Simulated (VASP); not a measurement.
# Re (Im-3m) in VASP: further runs

One crystal, Re, is run at these levels: PBE; tasks: electric field gradients.

All numbers are computed with VASP 6.6.1; they aren't measurements. Logs are shortened: lines on timing, memory, paths and dates and some standing lists are left out, and cuts for length are marked.

## 1. Starting point

Symmetry: Im-3m, No. 229, cubic system. The conventional cell has a = 3.114 Å, b = 3.114 Å, c = 3.114 Å, α = 90.00°, β = 90.00°, γ = 90.00°. Around Re (site symmetry m-3m) lie 8 Re at 2.70 Å.

This isn't the form of Re at room conditions, which is hcp.

## 2. Electric field gradients, PBE (volume scaled by 1.02, PAW files)

The input, INCAR:

```
SYSTEM = Re
PREC     = Accurate       ! precision mode
ENCUT    = 520            ! plane-wave cutoff, eV
EDIFF    = 1E-8           ! SCF threshold, eV
ISMEAR   = -1             ! smearing method
SIGMA    = 0.05           ! smearing width, eV
LREAL    = .False.        ! projectors in reciprocal space
LASPH    = .True.         ! aspherical terms in the spheres
NELM     = 100            ! most SCF steps
ALGO     = Normal         ! electronic algorithm
ISIF     = 2              ! what is computed and relaxed
LWAVE    = .False.        ! write WAVECAR
LCHARG   = .False.        ! write CHGCAR
GGA      = PE             ! functional
LEFG     = .True.       
NBANDS   = 10             ! bands
```

The input, KPOINTS:

```
Automatic mesh
0
Gamma
  15 15 15
  0 0 0
```

The input, POSCAR:

```
Re
1.0
   -1.5673368506      1.5673368506      1.5673368506
    1.5673368506     -1.5673368506      1.5673368506
    1.5673368506      1.5673368506     -1.5673368506
Re
1
Direct
    0.0000000000      0.0000000000      0.0000000000
```

Potentials or basis: VASP PAW PBE potentials, release 64 (Re).

Run with:

```
> cat potpaw_PBE.64/Re/POTCAR > POTCAR
> mpirun -np 1 vasp_std > vasp.out
```

OUTCAR:

```text
SYSTEM = Re
   PREC = Accurate
   ENCUT = 520
   EDIFF = 1E-8
   ISMEAR = -1
   LREAL = .False.
   LASPH = .True.
   NELM = 100
   ISIF = 2
   GGA = PE

 ion  position               nearest neighbor table
   1  0.000  0.000  0.000-

  LATTYP: Found a body centered cubic cell.
 ALAT       =     3.1346737012

  Lattice vectors:

 A1 = (  -1.5673368506,   1.5673368506,   1.5673368506)
 A2 = (   1.5673368506,  -1.5673368506,   1.5673368506)
 A3 = (   1.5673368506,   1.5673368506,  -1.5673368506)

Analysis of symmetry for initial positions (statically):
=====================================================================
 Subroutine PRICEL returns:
 Original cell was already a primitive cell.

 Routine SETGRP: Setting up the symmetry group for a
 body centered cubic supercell.

 Subroutine GETGRP returns: Found 48 space group operations
 (whereof 48 operations were pure point group operations)
 out of a pool of 48 trial point group operations.

The static configuration has the point symmetry O_h .

Analysis of symmetry for dynamics (positions and initial velocities):
=====================================================================
 Subroutine PRICEL returns:
 Original cell was already a primitive cell.

 Routine SETGRP: Setting up the symmetry group for a
 body centered cubic supercell.

 Subroutine GETGRP returns: Found 48 space group operations
 (whereof 48 operations were pure point group operations)
 out of a pool of 48 trial point group operations.

The dynamic configuration has the point symmetry O_h .

 Subroutine INISYM returns: Found 48 space group operations
 (whereof 48 operations are pure point group operations),
 and found     1 'primitive' translations

----------------------------------------------------------------------------------------

                                     Primitive cell

  volume of cell :      15.4009

  direct lattice vectors                    reciprocal lattice vectors
    -1.567336851  1.567336851  1.567336851     0.000000000  0.319012470  0.319012470
     1.567336851 -1.567336851  1.567336851     0.319012470  0.000000000  0.319012470
     1.567336851  1.567336851 -1.567336851     0.319012470  0.319012470  0.000000000

  length of vectors
     2.714707058  2.714707058  2.714707058     0.451151762  0.451151762  0.451151762

  position of ions in fractional coordinates (direct lattice)
     0.000000000  0.000000000  0.000000000

  ion indices of the primitive-cell ions
   primitive index   ion index
                 1           1

----------------------------------------------------------------------------------------

 KPOINTS: Automatic mesh

Automatic generation of k-mesh.
 Grid dimensions read from file:
 generate k-points for:   15   15   15

 Generating k-lattice:

  Cartesian coordinates                     Fractional coordinates (reciprocal lattice)
     0.000000000  0.021267498  0.021267498     0.066666667  0.000000000  0.000000000
     0.021267498  0.000000000  0.021267498     0.000000000  0.066666667  0.000000000
     0.021267498  0.021267498  0.000000000     0.000000000  0.000000000  0.066666667

  Length of vectors
     0.030076784  0.030076784  0.030076784

  Shift w.r.t. Gamma in fractional coordinates (k-lattice)
     0.000000000  0.000000000  0.000000000

 Subroutine IBZKPT returns following result:
 ===========================================

 Found    120 irreducible k-points:

 Following reciprocal coordinates:
            Coordinates               Weight
  0.000000  0.000000  0.000000      1.000000
  0.066667  0.000000  0.000000     12.000000
  0.133333  0.000000  0.000000     12.000000
  0.200000  0.000000  0.000000     12.000000
  0.266667  0.000000  0.000000     12.000000
  0.333333  0.000000  0.000000     12.000000
[... 16 lines left out ...]
  0.333333  0.200000  0.000000     48.000000
  0.400000  0.200000 -0.000000     24.000000
 [... further k-points ...]
   k-points           NKPTS =    120   k-points in BZ     NKDIM =    120   number of bands    NBANDS=     10
   number of dos      NEDOS =    301   number of ions     NIONS =      1
   total plane-waves  NPLWV =   8000
   dimension x,y,z NGX =    20 NGY =   20 NGZ =   20
   dimension x,y,z NGXF=    40 NGYF=   40 NGZF=   40
   ions per type =               1
   NGX,Y,Z   is equivalent  to a cutoff of  12.25, 12.25, 12.25 a.u.
   NGXF,Y,Z  is equivalent  to a cutoff of  24.50, 24.50, 24.50 a.u.
 SYSTEM =  Re
   PREC   = accura    normal or accurate (medium, high low for compatibility)
   ISTART =      0    job   : 0-new  1-cont  2-samecut
   ICHARG =      2    charge: 1-file 2-atom 10-const
   ISPIN  =      1    spin polarized calculation?
   LNONCOLLINEAR =      F non collinear calculations
   LSORBIT =      F    spin-orbit coupling
   LASPH  =      T    aspherical Exc in radial PAW
   ENCUT  =  520.0 eV  38.22 Ry    6.18 a.u.   5.05  5.05  5.05*2*pi/ulx,y,z
   NELM   =    100;   NELMIN=  2; NELMDL= -5     # of ELM steps
   EDIFF  = 0.1E-07   stopping-criterion for ELM
   LREAL  =      F    real-space projection
   EDIFFG = 0.1E-06   stopping-criterion for IOM
   NSW    =      0    number of steps for IOM
   IBRION =     -1    ionic relax: 0-MD 1-quasi-New 2-CG
   NFREE  =      0    steps in history (QN), initial steepest desc. (CG)
   ISIF   =      2    stress and relaxation
   ISYM   =      2    0-nonsym 1-usesym 2-fastsym
   POTIM  = 0.5000    time-step for ionic-motion
   TEBEG  =    0.0;   TEEND  =   0.0 temperature during run
   PSTRESS=    0.0 pullay stress
   NELECT =       7.0000    total number of electrons
   NUPDOWN=      -1.0000    fix difference up-down
   EMIN   =  10.00;   EMAX   =-10.00  energy-range for DOS
   EFERMI =   0.00;   METHOD = LEGACY
   ISMEAR =    -1;   SIGMA  =   0.05  broadening in eV -4-tet -1-fermi 0-gaus
   EFERMI_NEDOS =   21; number of points for ismear=-14 and -15
   IALGO  =     38    algorithm
   IMIX   =      4    mixing-type and parameters
     AMIX     =   0.40;   BMIX     =  1.00
     AMIX_MAG =   1.60;   BMIX_MAG =  1.00
  volume/ion in A,a.u.               =      15.40       103.93
  Fermi-wavevector in a.u.,A,eV,Ry     =   1.258709  2.378614 21.556351  1.584347
  Thomas-Fermi vector in A             =   2.392305
   LORBIT       =      0    0 simple, 1 ext, 2 COOP (PROOUT), +10 PAW based schemes
   GGA     = PE    functional components
   LHFCALC =     F    Hartree Fock is set to
   AEXX    =    0.0000 exact exchange contribution
   IVDW    =     0    specifies the selected vdW correction
   LEPSILON=     F    determine dielectric tensor
   LRPA    =     F    only Hartree local field effects (RPA)
 non-spin polarized calculation
  energy-cutoff  :      520.00
  volume of cell :       15.40
 maximum number of plane-waves:       428
   NGX =  9   NGY =  9   NGZ =  9

 number of electron       7.0000001 magnetization

 Free energy of the ion-electron system (eV)
  ---------------------------------------------------
  ext. energy  EPLUGINS =         0.00000000
  ---------------------------------------------------
  free energy    TOTEN  =       -12.09532672 eV

  energy without entropy =      -12.08307964  energy(sigma->0) =      -12.08920318

 E-fermi :   8.2221     XC(G=0): -13.4803

 val. band max:        8.2199315683   @ k =   0.1333   0.0667   0.0000
 cond. band min:       8.2547216208   @ k =   0.2000   0.0667   0.0000
 fundamental gap:      0.0347900525
 Fermi energy:         8.2220648797

 k-point     1 :       0.0000    0.0000    0.0000
  band No.  band energies     occupation
      1      -2.2096      2.00000
      2       5.6555      2.00000
      3       5.6555      2.00000
      4       5.6555      2.00000
      5       8.9492      0.00000
      6       8.9493      0.00000
      7      23.6950      0.00000
      8      23.6950      0.00000
      9      23.6950      0.00000
     10      35.2099      0.00000

 k-point     2 :       0.0667    0.0000    0.0000
  band No.  band energies     occupation
      1      -2.0022      2.00000
      2       5.5411      2.00000
      3       5.6368      2.00000
      4       5.8535      2.00000
      5       8.7814      0.00003
      6       8.9551      0.00000
      7      23.8495      0.00000
      8      24.0428      0.00000
      9      24.1126      0.00000
     10      33.3514      0.00000

 k-point     3 :       0.1333    0.0000    0.0000
  band No.  band energies     occupation
      1      -1.4104      2.00000
      2       5.2328      2.00000
      3       5.5412      2.00000
      4       6.4377      2.00000
      5       8.4569      0.01810
      6       8.9822      0.00000
      7      24.1519      0.00000
      8      25.0192      0.00000
      9      25.0463      0.00000
     10      31.2247      0.00000

 k-point     4 :       0.2000    0.0000    0.0000
  band No.  band energies     occupation
      1      -0.5422      2.00000
      2       4.8123      2.00000
      3       5.3427      2.00000
      4       7.3754      2.00000
      5       8.3013      0.34053
      6       9.0507      0.00000
      7      24.0367      0.00000
      8      25.2005      0.00000
      9      26.6041      0.00000
     10      30.2700      0.00000
[... 222 lines left out ...]
 k-point    22 :       0.2667    0.2000   -0.0000
  band No.  band energies     occupation
      1       2.1504      2.00000
      2       3.9430      2.00000
      3       4.9528      2.00000
      4       8.4479      0.02161
      5       9.6922      0.00000
      6      12.6684      0.00000
      7      19.0919      0.00000
      8      22.4035      0.00000
      9      24.6047      0.00000
     10      29.1715      0.00000

 k-point    23 :       0.3333    0.2000    0.0000
  band No.  band energies     occupation
      1       2.2180      2.00000
      2       3.8479      2.00000
      3       5.5379      2.00000
      4       8.6977      0.00015
      5       9.8498      0.00000
      6      14.1860      0.00000
      7      17.2638      0.00000
      8      21.2478      0.00000
      9      24.1058      0.00000
     10      30.3653      0.00000

 k-point    24 :       0.4000    0.2000   -0.0000
  band No.  band energies     occupation
      1       2.1998      2.00000
      2       3.8215      2.00000
      3       5.8195      2.00000
      4       8.7442      0.00006
      5      10.0335      0.00000
      6      14.9761      0.00000
      7      16.3509      0.00000
      8      20.7367      0.00000
      9      23.9464      0.00000
     10      31.1865      0.00000

 [... further k-points ...]

------------------------ aborting loop because EDIFF is reached ----------------------------------------

  FORCE on cell =-STRESS in cart. coord.  units (eV):
  Direction    XX          YY          ZZ          XY          YZ          ZX
  --------------------------------------------------------------------------------------
  -------------------------------------------------------------------------------------
  Total       -0.6988375     -0.6988375     -0.6988375     -0.0000000     -0.0000000      0.0000000
  in kB      -72.7008932    -72.7008932    -72.7008932     -0.0000000     -0.0000000      0.0000000
  external PRESSURE =     -72.7008932 kB  Pullay stress =       0.0000000 kB

 VOLUME and BASIS-vectors are now :
 -----------------------------------------------------------------------------
  energy-cutoff  :      520.00
  volume of cell :       15.40
      direct lattice vectors                 reciprocal lattice vectors
    -1.567336851  1.567336851  1.567336851     0.000000000  0.319012470  0.319012470
     1.567336851 -1.567336851  1.567336851     0.319012470  0.000000000  0.319012470
     1.567336851  1.567336851 -1.567336851     0.319012470  0.319012470  0.000000000

 POSITION                                       TOTAL-FORCE (eV/Angst)
 -----------------------------------------------------------------------------------
      0.00000      0.00000      0.00000        -0.000000      0.000000     -0.000000
 -----------------------------------------------------------------------------------
    total drift:                                0.000000     -0.000000     -0.000000

  FREE ENERGIE OF THE ION-ELECTRON SYSTEM (eV)
  ---------------------------------------------------
  free  energy   TOTEN  =       -12.0953267232 eV

  energy  without entropy=      -12.0830796361  energy(sigma->0) =      -12.08920318

 Electric field gradients (V/A^2)
---------------------------------------------------------------------
 ion       V_xx      V_yy      V_zz      V_xy      V_xz      V_yz
---------------------------------------------------------------------
   1       0.000    -0.000     0.000     0.000     0.000     0.000
---------------------------------------------------------------------

 Electric field gradients after diagonalization (V/A^2)
 (convention: |V_zz| > |V_xx| > |V_yy|)
----------------------------------------------------------------------
 ion       V_xx      V_yy      V_zz     asymmetry (V_yy - V_xx)/ V_zz
----------------------------------------------------------------------
   1      -0.000    -0.000     0.000       0.000
----------------------------------------------------------------------

           NMR quadrupolar parameters

 Cq : quadrupolar parameter    Cq=e*Q*V_zz/h
 eta: asymmetry parameters     (V_yy - V_xx)/ V_zz
 Q  : nuclear electric quadrupole moment in mb (millibarn)
----------------------------------------------------------------------
 ion       Cq(MHz)       eta       Q (mb)
----------------------------------------------------------------------
   1       0.000       0.000       1.000
----------------------------------------------------------------------
```

Run time: 17 s. Hardware: 1 thread of Intel Xeon Platinum 8259CL at 2.50GHz (Skylake/Cascade Lake), shared host; peak memory 0.14 GiB.

What came out:

```yaml
Free_energy: -12.0953 eV
Pressure: -7.3 GPa
Band_gap_on_the_k_mesh: none (metal or under the smearing width)
```

Electric field gradients, principal values (V/Å²):
| atom | Vxx | Vyy | Vzz |
| --- | --- | --- | --- |
| 1 Re | 0.000 | 0.000 | 0.000 |

(Part 1 of 2 ends here.)
